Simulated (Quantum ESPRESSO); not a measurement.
# HfO2 (Fm-3m): a volume series of phonon spectra, part 5 of 8

Aim: how the vibrations of HfO2 shift with volume, and the expansion that follows.

Quantum ESPRESSO 7.5; DFT PBEsol, scalar-relativistic, plane waves, GBRV ultrasoft pseudopotentials.

So far. Step 4 (Ground state at this cell): On a basis chosen for the relaxed cell the pressure is 0.026 GPa, small enough for phonons. Step 5 (Born charges and dielectric tensor): The Born charges sum to zero within 1.2e-4 e; the rest is removed before use. Acoustic frequencies in this log differ from zero by the error of the sum rule, which ph.x does not impose. This version of ph.x has a suspected fault in its gradient-corrected response, so the tensors carry some doubt.

## Step 6: A displaced supercell

One atom (for the harmonic constants) or a pair of atoms (for the cubic ones) is moved by a few hundredths of an ångström; the forces on all atoms give a column of force constants. The threshold is tight because the forces are small.

System of this step: HfO2. The structure is orthorhombic, space group Imm2 (No. 44). Conventional cell: a = 7.112 Å, b = 10.058 Å, c = 7.112 Å, α = 90.00°, β = 90.00°, γ = 90.00°. Nearest to Hf lie 8 O at 2.16 to 2.19 Å. Hf has 8 O at 2.18 Å nearest. Nearest to Hf lie 8 O at 2.18 Å. Nearest to O lie 4 Hf at 2.16 to 2.18 Å. Farther neighbours and most contacts between anions are not listed.

disp-00001.in reads:

```
&control
   calculation = 'scf'
   prefix = 'x'
   outdir = './tmp'
   pseudo_dir = './pseudo'
   tprnfor = .true.
   disk_io = 'none'
/
&system
   ibrav = 0
   nat = 24
   ntyp = 2
   ecutwfc = 45.0
   ecutrho = 270.0
   occupations = 'fixed'
   nbnd = 98
/
&electrons
   conv_thr = 1.0d-11
   mixing_beta = 0.7
   electron_maxstep = 100
/
ATOMIC_SPECIES
 Hf    178.4900  Hf.upf
 O      15.9990  O.upf
CELL_PARAMETERS angstrom
     0.000000000    5.028958902    5.028958902
     5.028958902    0.000000000    5.028958902
     5.028958902    5.028958902    0.000000000
ATOMIC_POSITIONS crystal
 Hf     0.002812140   0.000000000   0.000000000
 Hf     0.500000000   0.000000000   0.000000000
 Hf     0.000000000   0.500000000   0.000000000
 Hf     0.500000000   0.500000000   0.000000000
 Hf     0.000000000   0.000000000   0.500000000
 Hf     0.500000000   0.000000000   0.500000000
 Hf     0.000000000   0.500000000   0.500000000
 Hf     0.500000000   0.500000000   0.500000000
 O      0.125000000   0.125000000   0.125000000
 O      0.625000000   0.125000000   0.125000000
 O      0.125000000   0.625000000   0.125000000
 O      0.625000000   0.625000000   0.125000000
 O      0.125000000   0.125000000   0.625000000
 O      0.625000000   0.125000000   0.625000000
 O      0.125000000   0.625000000   0.625000000
 O      0.625000000   0.625000000   0.625000000
 O      0.375000000   0.375000000   0.375000000
 O      0.875000000   0.375000000   0.375000000
 O      0.375000000   0.875000000   0.375000000
 O      0.875000000   0.875000000   0.375000000
 O      0.375000000   0.375000000   0.875000000
 O      0.875000000   0.375000000   0.875000000
 O      0.375000000   0.875000000   0.875000000
 O      0.875000000   0.875000000   0.875000000
K_POINTS automatic
 3 3 3 0 0 0
```

The run is started by

```bash
$ OMP_NUM_THREADS=1 mpirun -n 4 pw.x -nk 4 -in disp-00001.in > disp-00001.out
```

The program printed:

```text
[banner, memory and clock lines left out]
Program PWSCF v.7.5

     Message from routine setup:
     using ibrav=0 with symmetry is DISCOURAGED, use correct ibrav instead

     G-vector sticks info

     bravais-lattice index     =            0
     lattice parameter (alat)  =      13.4398  a.u.
     unit-cell volume          =    1716.5674 (a.u.)^3
     number of atoms/cell      =           24
     number of atomic types    =            2
     number of electrons       =       192.00
     number of Kohn-Sham states=           98
     kinetic-energy cutoff     =      45.0000  Ry
     charge density cutoff     =     270.0000  Ry
     scf convergence threshold =      1.0E-11
     mixing beta               =       0.7000
     number of iterations used =            8  plain     mixing
     Exchange-correlation= SLA  PW   PSX  PSC
                           (   1   4  10   8   0   0   0)

     celldm(1)=  13.439774  celldm(2)=   0.000000  celldm(3)=   0.000000
     celldm(4)=   0.000000  celldm(5)=   0.000000  celldm(6)=   0.000000

     crystal axes: (cart. coord. in units of alat)
               a(1) = (   0.000000   0.707107   0.707107 )
               a(2) = (   0.707107   0.000000   0.707107 )
               a(3) = (   0.707107   0.707107   0.000000 )

     reciprocal axes: (cart. coord. in units 2 pi/alat)
               b(1) = ( -0.707107  0.707107  0.707107 )
               b(2) = (  0.707107 -0.707107  0.707107 )
               b(3) = (  0.707107  0.707107 -0.707107 )

     PseudoPot. # 1 for Hf read from file:
     ./pseudo/Hf.upf
     Pseudo is Ultrasoft + core correction, Zval = 12.0
     Using radial grid of  921 points,  8 beta functions with:
                l(1) =   0
                l(2) =   0
                l(3) =   0
                l(4) =   1
                l(5) =   1
                l(6) =   2
                l(7) =   2
                l(8) =   3
     Q(r) pseudized with  6 coefficients,  rinner =    1.200   1.200   1.200
                                                       1.200   1.200   1.200
                                                       1.200

     PseudoPot. # 2 for O  read from file:
     ./pseudo/O.upf
     Pseudo is Ultrasoft + core correction, Zval =  6.0
     Using radial grid of  737 points,  5 beta functions with:
                l(1) =   0
                l(2) =   0
                l(3) =   1
                l(4) =   1
                l(5) =   2
     Q(r) pseudized with  8 coefficients,  rinner =    0.900   0.900   0.900
                                                       0.900   0.900

     atomic species   valence    mass     pseudopotential
     Hf               12.00   178.49000     Hf( 1.00)
     O                 6.00    15.99900     O ( 1.00)

      4 Sym. Ops. (no inversion) found

   Cartesian axes

     site n.     atom                  positions (alat units)
         1        Hf     tau(   1) = (   0.0000000   0.0019885   0.0019885  )
         2        Hf     tau(   2) = (   0.0000000   0.3535534   0.3535534  )
         3        Hf     tau(   3) = (   0.3535534   0.0000000   0.3535534  )
         4        Hf     tau(   4) = (   0.3535534   0.3535534   0.7071068  )
         5        Hf     tau(   5) = (   0.3535534   0.3535534   0.0000000  )
         6        Hf     tau(   6) = (   0.3535534   0.7071068   0.3535534  )
         7        Hf     tau(   7) = (   0.7071068   0.3535534   0.3535534  )
         8        Hf     tau(   8) = (   0.7071068   0.7071068   0.7071068  )
         9        O      tau(   9) = (   0.1767767   0.1767767   0.1767767  )
        10        O      tau(  10) = (   0.1767767   0.5303301   0.5303301  )
        11        O      tau(  11) = (   0.5303301   0.1767767   0.5303301  )
        12        O      tau(  12) = (   0.5303301   0.5303301   0.8838835  )
        13        O      tau(  13) = (   0.5303301   0.5303301   0.1767767  )
        14        O      tau(  14) = (   0.5303301   0.8838835   0.5303301  )
        15        O      tau(  15) = (   0.8838835   0.5303301   0.5303301  )
        16        O      tau(  16) = (   0.8838835   0.8838835   0.8838835  )
        17        O      tau(  17) = (   0.5303301   0.5303301   0.5303301  )
        18        O      tau(  18) = (   0.5303301   0.8838835   0.8838835  )
        19        O      tau(  19) = (   0.8838835   0.5303301   0.8838835  )
        20        O      tau(  20) = (   0.8838835   0.8838835   1.2374369  )
        21        O      tau(  21) = (   0.8838835   0.8838835   0.5303301  )
        22        O      tau(  22) = (   0.8838835   1.2374369   0.8838835  )
        23        O      tau(  23) = (   1.2374369   0.8838835   0.8838835  )
        24        O      tau(  24) = (   1.2374369   1.2374369   1.2374369  )

     number of k points=     8
                       cart. coord. in units 2pi/alat
        k(    1) = (   0.0000000   0.0000000   0.0000000), wk =   0.0740741
        k(    2) = (   0.2357023   0.2357023  -0.2357023), wk =   0.2962963
        k(    3) = (   0.4714045   0.0000000  -0.0000000), wk =   0.1481481
        k(    4) = (  -0.0000000  -0.4714045   0.4714045), wk =   0.1481481
        k(    5) = (   0.2357023   0.2357023   0.2357023), wk =   0.2962963
        k(    6) = (  -0.0000000   0.4714045   0.0000000), wk =   0.2962963
        k(    7) = (  -0.4714045  -0.0000000  -0.4714045), wk =   0.5925926
        k(    8) = (   0.0000000   0.4714045   0.4714045), wk =   0.1481481

     Dense  grid:   128421 G-vectors     FFT dimensions: (  72,  72,  72)

     Smooth grid:    70049 G-vectors     FFT dimensions: (  60,  60,  60)

     Initial potential from superposition of free atoms

     starting charge     176.0000, renormalised to     192.0000

     negative rho (up, down):  9.479E-01 0.000E+00
     Starting wfcs are  168 randomized atomic wfcs

     per-process dynamical memory:   165.1 Mb

     Self-consistent Calculation

     iteration #  1     ecut=    45.00 Ry     beta= 0.70
     Davidson diagonalization with overlap
     ethr =  1.00E-02,  avg # of iterations =  2.0

     negative rho (up, down):  8.925E-01 0.000E+00

     total energy              =   -1785.35727680 Ry
     estimated scf accuracy    <       8.36217525 Ry

     iteration #  2     ecut=    45.00 Ry     beta= 0.70
     Davidson diagonalization with overlap
     ethr =  4.36E-03,  avg # of iterations =  3.0

     negative rho (up, down):  9.142E-01 0.000E+00

     total energy              =   -1786.94673104 Ry
     estimated scf accuracy    <       3.61893001 Ry

     iteration #  3     ecut=    45.00 Ry     beta= 0.70
     Davidson diagonalization with overlap
     ethr =  1.88E-03,  avg # of iterations =  2.6

[...]
total energy              =   -1787.85178970 Ry
     estimated scf accuracy    <       0.00000801 Ry

     iteration # 10     ecut=    45.00 Ry     beta= 0.70
     Davidson diagonalization with overlap
     ethr =  4.17E-09,  avg # of iterations =  1.0

     negative rho (up, down):  9.347E-01 0.000E+00

     total energy              =   -1787.85178887 Ry
     estimated scf accuracy    <       0.00000580 Ry

     iteration # 11     ecut=    45.00 Ry     beta= 0.70
     Davidson diagonalization with overlap
     ethr =  3.02E-09,  avg # of iterations =  1.9

     negative rho (up, down):  9.348E-01 0.000E+00

     total energy              =   -1787.85178792 Ry
     estimated scf accuracy    <       0.00000276 Ry

     iteration # 12     ecut=    45.00 Ry     beta= 0.70
     Davidson diagonalization with overlap
     ethr =  1.44E-09,  avg # of iterations =  3.0

     negative rho (up, down):  9.348E-01 0.000E+00

     total energy              =   -1787.85178836 Ry
     estimated scf accuracy    <       0.00000014 Ry

     iteration # 13     ecut=    45.00 Ry     beta= 0.70
     Davidson diagonalization with overlap
     ethr =  7.48E-11,  avg # of iterations =  6.8

     negative rho (up, down):  9.348E-01 0.000E+00

     total energy              =   -1787.85178845 Ry
     estimated scf accuracy    <       0.00000009 Ry

     iteration # 14     ecut=    45.00 Ry     beta= 0.70
     Davidson diagonalization with overlap
     ethr =  4.68E-11,  avg # of iterations =  2.9

     negative rho (up, down):  9.348E-01 0.000E+00

     total energy              =   -1787.85178845 Ry
     estimated scf accuracy    <       0.00000002 Ry

     iteration # 15     ecut=    45.00 Ry     beta= 0.70
     Davidson diagonalization with overlap
     ethr =  1.07E-11,  avg # of iterations =  4.9

     negative rho (up, down):  9.348E-01 0.000E+00

     total energy              =   -1787.85178846 Ry
     estimated scf accuracy    <       0.00000001 Ry

     iteration # 16     ecut=    45.00 Ry     beta= 0.70
     Davidson diagonalization with overlap
     ethr =  5.79E-12,  avg # of iterations =  2.0

     negative rho (up, down):  9.348E-01 0.000E+00

     total energy              =   -1787.85178846 Ry
     estimated scf accuracy    <          3.7E-09 Ry

     iteration # 17     ecut=    45.00 Ry     beta= 0.70
     Davidson diagonalization with overlap
     ethr =  1.92E-12,  avg # of iterations =  3.4

     negative rho (up, down):  9.348E-01 0.000E+00

     total energy              =   -1787.85178846 Ry
     estimated scf accuracy    <          8.1E-10 Ry

     iteration # 18     ecut=    45.00 Ry     beta= 0.70
     Davidson diagonalization with overlap
     ethr =  4.23E-13,  avg # of iterations =  4.0

     negative rho (up, down):  9.348E-01 0.000E+00

     End of self-consistent calculation

          k = 0.0000 0.0000 0.0000 (  8801 PWs)   bands (ev):

   -48.1662 -48.1498 -48.1498 -48.1498 -48.1494 -48.1443 -48.1443 -48.1440
   -17.2262 -17.2261 -17.2259 -17.1982 -17.1981 -17.1980 -17.1979 -16.8397
   -16.8397 -16.8396 -16.8396 -16.8396 -16.8395 -16.7545 -16.7544 -16.7544
   -16.7544 -16.7544 -16.7543 -16.7543 -16.7541 -16.6965 -16.6965 -16.6964
    -6.0796  -4.7951  -4.7949  -4.7935  -4.7935  -4.2534  -4.2519  -4.2507
    -3.7269  -3.7260  -3.7257  -3.5594  -3.5594  -3.5584  -3.5579  -2.8470
     5.9960   5.9961   5.9964   7.1698   7.1698   7.1701   8.2323   8.2323
     8.2324   8.2330   8.2330   8.2335   8.2337   8.2337   9.1631   9.1634
     9.1634   9.1637   9.1637   9.1640   9.5981   9.5996   9.5997   9.6001
     9.8940   9.8940   9.8944   9.8945  10.8387  10.8394  10.8394  10.8396
    10.8399  10.8399  10.8401  10.8402  11.1353  11.1354  11.1354  11.1355
    11.1358  11.1360  12.0917  12.0922  12.0925  12.7206  12.7206  12.7213
    16.4940  16.4942

          k = 0.2357 0.2357-0.2357 (  8766 PWs)   bands (ev):

   -48.1621 -48.1538 -48.1484 -48.1484 -48.1481 -48.1457 -48.1457 -48.1453
   -17.1594 -17.1592 -17.1590 -17.1503 -17.1499 -17.1497 -17.0802 -16.8858
   -16.8843 -16.8828 -16.8385 -16.8372 -16.8357 -16.8300 -16.8186 -16.8184
   -16.8184 -16.7759 -16.7758 -16.7757 -16.7400 -16.7399 -16.7111 -16.7111
[...]
16.9565  16.9685

          k = 0.4714 0.0000-0.0000 (  8748 PWs)   bands (ev):

[...]
16.9796  17.2024

          k =-0.0000-0.4714 0.4714 (  8736 PWs)   bands (ev):

[...]
17.1161  17.1188

          k = 0.2357 0.2357 0.2357 (  8766 PWs)   bands (ev):

[...]
16.9619  16.9649

          k =-0.0000 0.4714 0.0000 (  8748 PWs)   bands (ev):

[...]
16.9706  16.9789

          k =-0.4714-0.0000-0.4714 (  8736 PWs)   bands (ev):

[...]
17.1168  17.2721

          k = 0.0000 0.4714 0.4714 (  8736 PWs)   bands (ev):

[...]
-5.1751  -4.8997  -4.8990  -4.3395  -4.3333  -4.1929  -4.1896  -4.1851
    -3.9446  -3.9251  -3.8786  -3.8763  -3.8613  -3.6619  -3.6619  -3.5008
     7.1118   7.5429   7.5442   7.5656   7.5662   7.5774   7.6574   7.6589
     7.8935   7.8944   7.9508   7.9546   7.9825   8.0979   8.0982   8.4160
     8.8357   8.8362   8.8748   8.8769   9.0445   9.3836   9.4760   9.4769
     9.7132   9.7160   9.9142  10.0992  10.2554  10.2557  10.5908  10.6765
    10.6781  11.0993  11.1004  11.4583  11.4594  11.4601  11.5831  11.5867
    11.7109  11.7126  11.8204  11.8247  11.9146  11.9152  12.0568  12.1420
    17.1171  17.2717

     highest occupied, lowest unoccupied level (ev):    12.7213   16.4940

!    total energy              =   -1787.85178846 Ry
     estimated scf accuracy    <          9.6E-12 Ry

     The total energy is the sum of the following terms:
     one-electron contribution =    -190.65662914 Ry
     hartree contribution      =     216.51201565 Ry
     xc contribution           =    -719.57602767 Ry
     ewald contribution        =   -1094.13114730 Ry

     convergence has been achieved in  18 iterations

     negative rho (up, down):  9.348E-01 0.000E+00

     Forces acting on atoms (cartesian axes, Ry/au):

     atom    1 type  1   force =     0.00000000   -0.00851538   -0.00851538
     atom    2 type  1   force =    -0.00000000    0.00504248    0.00504248
     atom    3 type  1   force =     0.00245892   -0.00250047    0.00258289
     atom    4 type  1   force =    -0.00245892    0.00258289   -0.00250047
     atom    5 type  1   force =     0.00245892    0.00258289   -0.00250047
     atom    6 type  1   force =    -0.00245892   -0.00250047    0.00258289
     atom    7 type  1   force =    -0.00000000    0.00012397    0.00012397
     atom    8 type  1   force =    -0.00000000   -0.00022464   -0.00022464
     atom    9 type  2   force =    -0.00028260    0.00058701    0.00058701
     atom   10 type  2   force =     0.00046220    0.00038466    0.00038466
     atom   11 type  2   force =     0.00000758    0.00084691    0.00087201
     atom   12 type  2   force =     0.00000744   -0.00054966   -0.00054473
     atom   13 type  2   force =     0.00000758    0.00087201    0.00084691
     atom   14 type  2   force =     0.00000744   -0.00054473   -0.00054966
     atom   15 type  2   force =    -0.00059739    0.00005915    0.00005915
     atom   16 type  2   force =     0.00060506    0.00004899    0.00004899
     atom   17 type  2   force =     0.00059739    0.00005915    0.00005915
     atom   18 type  2   force =    -0.00060506    0.00004899    0.00004899
     atom   19 type  2   force =    -0.00000744   -0.00054966   -0.00054473
     atom   20 type  2   force =    -0.00000758    0.00084691    0.00087201
     atom   21 type  2   force =    -0.00000744   -0.00054473   -0.00054966
     atom   22 type  2   force =    -0.00000758    0.00087201    0.00084691
     atom   23 type  2   force =     0.00028260    0.00058701    0.00058701
     atom   24 type  2   force =    -0.00046220    0.00038466    0.00038466

     Total force =     0.016859     Total SCF correction =     0.000002
     Message from routine punch:
     Nothing written, as per user request (disk_io='none')
```

It took 2 min on 4 MPI ranks of Arm Neoverse V2, shared host; 8 min of CPU time.

This step gave:

```
gap on the k-mesh : 3.773 eV
```

Force by atom:

| atom | x (eV/Å) | y (eV/Å) | z (eV/Å) | size |
| --- | --- | --- | --- | --- |
| Hf1 | 0.000 | -0.219 | -0.219 | 0.310 |
| Hf2 | 0.000 | 0.130 | 0.130 | 0.183 |
| Hf3 | 0.063 | -0.064 | 0.066 | 0.112 |
| Hf4 | -0.063 | 0.066 | -0.064 | 0.112 |
| Hf5 | 0.063 | 0.066 | -0.064 | 0.112 |
| Hf6 | -0.063 | -0.064 | 0.066 | 0.112 |
| Hf7 | 0.000 | 0.003 | 0.003 | 0.005 |
| Hf8 | 0.000 | -0.006 | -0.006 | 0.008 |
| O9 | -0.007 | 0.015 | 0.015 | 0.023 |
| O10 | 0.012 | 0.010 | 0.010 | 0.018 |
| O11 | 0.000 | 0.022 | 0.022 | 0.031 |
| O12 | 0.000 | -0.014 | -0.014 | 0.020 |
| O13 | 0.000 | 0.022 | 0.022 | 0.031 |
| O14 | 0.000 | -0.014 | -0.014 | 0.020 |
| O15 | -0.015 | 0.002 | 0.002 | 0.016 |
| O16 | 0.016 | 0.001 | 0.001 | 0.016 |
| O17 | 0.015 | 0.002 | 0.002 | 0.016 |
| O18 | -0.016 | 0.001 | 0.001 | 0.016 |
| O19 | 0.000 | -0.014 | -0.014 | 0.020 |
| O20 | 0.000 | 0.022 | 0.022 | 0.031 |
| O21 | 0.000 | -0.014 | -0.014 | 0.020 |
| O22 | 0.000 | 0.022 | 0.022 | 0.031 |
| O23 | 0.007 | 0.015 | 0.015 | 0.023 |
| O24 | -0.012 | 0.010 | 0.010 | 0.018 |

At this level the gap is 3.77 eV on the k-mesh of the self-consistent run, which can miss the band edges.

## Step 7: A displaced supercell

One atom (for the harmonic constants) or a pair of atoms (for the cubic ones) is moved by a few hundredths of an ångström; the forces on all atoms give a column of force constants. The threshold is tight because the forces are small.

disp-00002.in, as its differences from disp-00001.in of step 6:

```diff
@@ -30,3 +30,3 @@
 ATOMIC_POSITIONS crystal
- Hf     0.002812140   0.000000000   0.000000000
+ Hf     0.000000000   0.000000000   0.000000000
  Hf     0.500000000   0.000000000   0.000000000
@@ -38,3 +38,3 @@
  Hf     0.500000000   0.500000000   0.500000000
- O      0.125000000   0.125000000   0.125000000
+ O      0.127812140   0.125000000   0.125000000
  O      0.625000000   0.125000000   0.125000000
```

The run is started by

```bash
$ OMP_NUM_THREADS=1 mpirun -n 4 pw.x -nk 4 -in disp-00002.in > disp-00002.out
```

The program printed:

```text
[banner, memory and clock lines left out]
Program PWSCF v.7.5

     Message from routine setup:
     using ibrav=0 with symmetry is DISCOURAGED, use correct ibrav instead

     G-vector sticks info

     bravais-lattice index     =            0
     lattice parameter (alat)  =      13.4398  a.u.
     unit-cell volume          =    1716.5674 (a.u.)^3
     number of atoms/cell      =           24
     number of atomic types    =            2
     number of electrons       =       192.00
[...]
atom    1 type  1   force =    -0.00048606    0.00039057    0.00039057
     atom    2 type  1   force =     0.00025949    0.00057901    0.00057901
     atom    3 type  1   force =     0.00000826    0.00084575    0.00087230
[...]
atom   23 type  2   force =     0.00001647   -0.00049665   -0.00049665
     atom   24 type  2   force =    -0.00002594    0.00160832    0.00160832

     Total force =     0.012376     Total SCF correction =     0.000002
     Message from routine punch:
     Nothing written, as per user request (disk_io='none')
[key lines of the parts left out:]
!    total energy              =   -1787.85181714 Ry
convergence has been achieved in  18 iterations
```

Wall time 2.9 min (4 MPI ranks).

(Continued in part 6 of 8.)

[Logs are printed without paths, hosts, clocks, repeated set-up lines and the standing remarks that a program may print on its own settings, such as how far it seeks lower states.]

[Hosts, paths, dates, database ids (printed as entryN), source tags and the programs' standing remarks are cut or masked in the printed files.]

[A step with changed settings may run another functional than the one named; its input shows which.]

[Of the runs on displaced cells, only some may be shown.]
